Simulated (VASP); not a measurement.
Runs of VASP 6.6.1 on AlPCl2. The cell holds a slab with vacuum, 4 atoms: a = 3.930 Å, b = 3.930 Å, c = 33.960 Å, α = 90.00°, β = 90.00°, γ = 120.00°. The cell was built by a generator and needn't be a form met in nature.

```tsv
task	cell	gap on the mesh (eV)	largest force (eV/Å)
single point	as given	1.90	0.10
relaxation of the atoms	atoms relaxed from: biaxial strain -0.040, atoms relaxed	(a)	0.01
relaxation of the atoms	atoms relaxed from: biaxial strain +0.020, atoms relaxed	1.90	0.01
single point	biaxial strain -0.040, atoms relaxed	1.64	0.10
single point	biaxial strain +0.020, atoms relaxed	1.90	0.09
```

Alike in all rows: level PBE+D3(BJ); potentials or basis VASP PAW PBE potentials, release 64 (Al, P, Cl); no spin polarisation; k mesh 9 × 9 × 1; cutoff (eV) 520; smearing gaussian 0.02 eV.

Q: Fill in the values left out.

A: (a) 1.65.

A k mesh can miss the band edges.

Timing: 5 timed runs behind this (inputs of 4 atoms) took 1.7 to 4.4 min of wall time each (median 2.1 min), on one MPI rank of AMD EPYC 9R45 (Zen 5). The hosts were shared with other jobs.
